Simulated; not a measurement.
Input

```yaml
crystal:
  lattice:
    - [3.9096823666, 0.0, 0.0]
    - [-1.9548411833, 3.3858842502, 0.0]
    - [0.0, 0.0, 6.4299917417]
  atoms:
    - { symbol: Yb, position: [0.3333333333, 0.6666666667, 0.25] }
    - { symbol: Yb, position: [0.6666666667, 0.3333333333, 0.75] }
hamiltonian:
  xc: revpbe
  pseudopotentials:
    kind: paw
    paw:
      Yb: "pseudopotentials/Yb.paw"
basis:
  ecutwfc: 420
  fft_grid_basis: typed
kpoints:
  mp_grid: { grid: [11, 11, 6], shift: [0, 0, 0] }
magnetization:
  spin_polarized: false
scf:
  occupations: { method: fermi_dirac, width: 0.1 }
  lower_state_search: "off"
output:
  stress: true
  write_density: true
  write_potential: true
  elf: true
  volumetric_format: npy
```

and its output:

```
band count auto-derived: 30 (N_el = 48.0; filled up to band 24; 29 by the electrons, moments and atoms)
Engine: dft, x86_64-unknown-linux-gnu
Pseudopotentials: kind: paw
Pseudopotential: Yb, paw, valence charge 24, recommended cutoff 420 eV (normal) 
Functional definition: revPBE
  parameter kappa = 1.245
  parameter beta = 0.06672455060314922
  exchange = pbe_x(kappa = kappa, mu = beta*pi^2/3)
  correlation = pbe_c(beta = beta)
Crystal: 2 atoms, lattice volume = 85.119 Å³
Basis set: ecut = 420 eV, 1689 PW (Γ)
Bands: 30, of which v1, the nominal top of the filled ones, is band 24 counted from 1 (23 counted from 0)
Symmetry: 24 space group operations
Space group: P63/mmc (ITA 194), of the structure as read, at distance tolerance 4.4e-5 Å
k-points: 64 of 726
Non-local potential: Yb, projectors of the file, l = 0: 3, l = 1: 2, l = 2: 2, l = 3: 3
PAW form: soft (Blöchl's): semilocal exchange-correlation on the pseudo side does not see the compensation charge
PAW frozen core: Yb, regenerated for the run's functional, and the local potential with it (the file was generated under x = pbe(κ = 0.804, μ = 0.2195149727645171), c = pbe(β = 0.06672455060314922))
PAW one-centre angular grid: Yb, 590 points (default); XC on 64 Gauss nodes
Initial density: superposition of atomic densities (neutral atoms: chi_scale 0, normalization atom), corrected by the library's trained network
Initial wavefunctions: pseudopotential atomic-orbital guess
Functional: x = revpbe(κ = 1.245, μ = 0.2195149727645171), c = pbe(β = 0.06672455060314922)
SCF iter   1: F=—  HF=-27607.423437 eV  |F-HF|=—  |Δ(HF+E_count)|=         —  Δρ=3.62e-3  dr2=9.51e-3  ethr=1.77e-3  ⟨swp⟩=5.6  Hψ=7520  notcnv=0
SCF iter   2: F=—  HF=-27607.402080 eV  |F-HF|=—  |Δ(HF+E_count)|=   2.14e-2  Δρ=1.58e-3  dr2=1.95e-3  ethr=1.98e-5  ⟨swp⟩=2.3  Hψ=4112  notcnv=0
SCF iter   3: F=—  HF=-27607.398795 eV  |F-HF|=—  |Δ(HF+E_count)|=   3.28e-3  Δρ=1.06e-3  dr2=9.63e-4  ethr=4.07e-6  ⟨swp⟩=1.8  Hψ=2160  notcnv=0
SCF iter   4: F=—  HF=-27607.398039 eV  |F-HF|=—  |Δ(HF+E_count)|=   7.56e-4  Δρ=4.87e-4  dr2=2.49e-4  ethr=2.01e-6  ⟨swp⟩=2.0  Hψ=2511  notcnv=0
SCF iter   5: F=—  HF=-27607.397996 eV  |F-HF|=—  |Δ(HF+E_count)|=   4.34e-5  Δρ=1.42e-4  dr2=3.57e-5  ethr=5.19e-7  ⟨swp⟩=2.4  Hψ=3030  notcnv=0
SCF iter   6: F=—  HF=-27607.398003 eV  |F-HF|=—  |Δ(HF+E_count)|=   6.93e-6  Δρ=4.32e-5  dr2=2.63e-6  ethr=7.43e-8  ⟨swp⟩=2.6  Hψ=3428  notcnv=0
SCF iter   7: F=—  HF=-27607.398001 eV  |F-HF|=—  |Δ(HF+E_count)|=   1.58e-6  Δρ=8.80e-6  dr2=5.36e-8  ethr=2.08e-10  ⟨swp⟩=10.5  Hψ=18682  notcnv=0
SCF iter   8: F=-27607.398001 eV  HF=-27607.398001 eV  |F-HF|=1.05e-8  |Δ(HF+E_count)|=   3.76e-7  Δρ=5.28e-6  dr2=1.18e-8  ethr=1.12e-10  ⟨swp⟩=12.0  Hψ=19419  notcnv=0
SCF 1 converged in 8 iterations: F = -27607.398001 eV  dr2 = 1.18e-8
SCF converged after 8 iterations
Free energy (F): -27607.398001 eV
Harris-Foulkes:  -27607.398001 eV  (|F-HF|=1.05e-8)
Internal energy: -27607.209160 eV  (E = F + TS)
E sigma→0 (E₀):  -27607.303580 eV
Entropy (-TS):   -0.188841 eV (-94.421 meV/atom)
Fermi energy:    8.824630 eV
--- Per-component energies (eV) ---
  E_band       = -96.110597
  E_kinetic    = 700.861705
  E_local      = -13271.553299  (includes V_loc(G=0)·N_el)
  E_nonlocal   = 1106.920982
  E_hartree    = 5770.670932
  E_xc         = -323.503063
  E_vxc        = -401.591320  (∫ρ·V_xc dr)
  E_paw        = -14729.248152  (= ΣΔE_a)
  E_vpaw       = 227.914420  (= ΣTr[D̂ρ^β])
  E_aug_tail   = 0.000006  (compensation charges beyond the density's cutoff)
  E_ewald      = -6861.151245
  E_core_change = -0.207027  (= ΣΔE_core)
  E_smearing   = -0.188841  (= −TS)
  E_closure    = 0.000000  (closes the sum)
  Σ components = -27607.398001   (vs F -27607.398001, Δ=0.00e0)
--- Stress (GPa, compression-positive) ---
       -1.533742       0.000000       0.000000
       -0.000000      -1.533742       0.000000
        0.000000       0.000000      -1.488729
  P = ⅓ Tr σ = -1.5187 GPa (-15.187 kbar)
--- Band table (eV; the first three rows and the last of 64) ---
  k-point 0: bands = ["-43.0466", "-43.0398", "-15.5122", "-15.3589", "-15.3589", "-15.3336", "-15.3336", "-15.3295", "4.0290", "7.0991", "8.2532", "8.2603", "8.2636", "8.2689", "8.3064", "8.3064", "8.3142", "8.3142", "8.3226", "8.3226", "8.3502", "8.3502", "8.3627", "8.3651", "8.8235", "11.4840", "11.5274", "11.5274", "12.0133", "12.0133"]
  k-point 1: bands = ["-43.0462", "-43.0402", "-15.5003", "-15.3572", "-15.3572", "-15.3421", "-15.3353", "-15.3353", "4.1635", "6.6954", "8.2487", "8.2498", "8.2707", "8.2924", "8.2991", "8.2991", "8.3152", "8.3152", "8.3258", "8.3258", "8.3551", "8.3551", "8.3628", "8.3649", "9.1171", "11.3114", "11.4827", "11.4827", "11.9112", "11.9112"]
  k-point 2: bands = ["-43.0449", "-43.0415", "-15.4674", "-15.3761", "-15.3526", "-15.3526", "-15.3399", "-15.3399", "4.5554", "5.9282", "8.2442", "8.2451", "8.2820", "8.2945", "8.2945", "8.2978", "8.3039", "8.3039", "8.3416", "8.3416", "8.3589", "8.3589", "8.3633", "8.3645", "9.6762", "10.8627", "11.4486", "11.4486", "11.6997", "11.6997"]
  k-point 63: bands = ["-43.0377", "-43.0377", "-15.4854", "-15.4854", "-15.4406", "-15.4406", "-15.3672", "-15.3672", "8.1848", "8.1848", "8.2754", "8.2754", "8.2934", "8.2934", "8.2962", "8.2962", "8.3061", "8.3061", "8.3166", "8.3166", "8.3452", "8.3452", "8.6459", "8.6459", "9.1161", "9.1161", "9.4764", "9.4764", "12.1558", "12.1558"]
```

Launched by

```sh
dft run input.yaml --threads 2 --pin off --max-ram 5120MiB --backend cpu --events-out ev --progress --plain --runs-dir out
```

On 2 threads of Intel(R) Xeon(R) 6975P-C (Granite Rapids) (shared host) this took about 3.2 s of wall time and 6 s of CPU time.
